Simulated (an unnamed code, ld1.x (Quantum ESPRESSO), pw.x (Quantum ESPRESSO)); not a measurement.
## Equation-of-state test of one ultrasoft potential (V)

V, ultrasoft, made with ld1.x (Quantum ESPRESSO) 7.5 (LDA (PW92), scalar-relativistic). Core [Ar], reference 3d3 4s2 4p0. Waves: 4s (bound): rcut 1.90, rcutus 2.60 bohr; 4s channel at 0.15 Ry: rcut 1.90, rcutus 2.60 bohr; 4p (bound, empty): rcut 2.85, rcutus 3.90 bohr; 4p channel at 0.2 Ry: rcut 2.85, rcutus 3.90 bohr; 3d (bound): rcut 1.90, rcutus 2.45 bohr; 3d channel at 0.55 Ry: rcut 1.90, rcutus 2.45 bohr. Local part: all-electron potential smoothed inside 2.30 bohr (lloc = -1). Core correction: none. Augmentation charge: PSQ, inside the norm-conserving radii.

Atomic tests: cutoffs needed: 15 Ry and 18 Ry (the cutoffs (Ry, on a coarse ladder) from which the occupation-weighted sum of valence levels, in a spherical-Bessel basis at the reference potential, stays within 10 and 1 mRy of its value at 400 Ry); ghost test: no extra level below or beside the all-electron valence levels (s, p, d, f tested) (spherical-Bessel basis up to 400 Ry, 20 bohr box); configuration tests: 3 of 9 tests not solved or not reliable.

Crystal test: diamond V in pw.x 7.5, no spin, 9³ k-points, Fermi–Dirac smearing 0.01 Ry, cutoffs 40/320 Ry. The lattice is a test structure that the element need not adopt, and mesh and smearing are coarse.

pw.x input:

```
&control
  calculation='scf', prefix='x', pseudo_dir='./', outdir='./tmp', tstress=.true., disk_io='none'
/
&system
  ibrav=0, nat=2, ntyp=1, ecutwfc=40, ecutrho=320, nbnd=12,
  occupations='smearing', smearing='fd', degauss=0.01
/
&electrons
  conv_thr=1e-09, mixing_beta=0.4, electron_maxstep=70
/
ATOMIC_SPECIES
V 1.0 V.UPF
CELL_PARAMETERS angstrom
  0.00000000 2.55473936 2.55473936
  2.55473936 0.00000000 2.55473936
  2.55473936 2.55473936 0.00000000
ATOMIC_POSITIONS crystal
V 0.0000 0.0000 0.0000
V 0.2500 0.2500 0.2500
K_POINTS automatic
9 9 9 0 0 0
```

```bash
pw.x < V.scf.in > V.scf.out
```

How does the run end?

Failed: no self-consistency to 1e-9 Ry within 70 iterations. The largest radius (3.90 bohr) exceeds half the bond length (2.09 bohr), so the spheres overlap, which is one possible source of error among others. Atomic configuration tests: 3 of 9 tests not solved or not reliable. The log shows:

```
     kinetic-energy cutoff     =      40.0000  Ry
     charge density cutoff     =     320.0000  Ry
     scf convergence threshold =      1.0E-09
     Exchange-correlation= PW
     number of k points=    35  Fermi-Dirac smearing, width (Ry)=  0.0100
     iteration #  1     ecut=    40.00 Ry     beta= 0.40
     total energy              =     -24.84712427 Ry
     estimated scf accuracy    <       0.26484163 Ry
     iteration #  2     ecut=    40.00 Ry     beta= 0.40
     total energy              =     -25.19586778 Ry
     estimated scf accuracy    <       4.58936249 Ry
     iteration #  3     ecut=    40.00 Ry     beta= 0.40
     negative rho (up, down):  1.136E+00 0.000E+00
     total energy              =     -22.99829131 Ry
     estimated scf accuracy    <       3.22700008 Ry
     iteration #  4     ecut=    40.00 Ry     beta= 0.40
     negative rho (up, down):  1.881E+00 0.000E+00
     total energy              =     -33.53238447 Ry
     estimated scf accuracy    <       8.12958341 Ry
     [... 62 iterations left out ...]
     iteration # 67     ecut=    40.00 Ry     beta= 0.40
     negative rho (up, down):  1.268E-02 0.000E+00
     total energy              =     -25.08488805 Ry
     estimated scf accuracy    <       0.00000252 Ry
     iteration # 68     ecut=    40.00 Ry     beta= 0.40
     negative rho (up, down):  1.265E-02 0.000E+00
     total energy              =     -25.08488838 Ry
     estimated scf accuracy    <       0.00000014 Ry
     iteration # 69     ecut=    40.00 Ry     beta= 0.40
     negative rho (up, down):  1.257E-02 0.000E+00
     total energy              =     -25.08488848 Ry
     estimated scf accuracy    <       0.00000188 Ry
     iteration # 70     ecut=    40.00 Ry     beta= 0.40
     negative rho (up, down):  1.249E-02 0.000E+00
     total energy              =     -25.08488836 Ry
     estimated scf accuracy    <       0.00000091 Ry
     convergence NOT achieved after  70 iterations: stopping
     Message from routine punch:
     Nothing written, as per user request (disk_io='none')
```
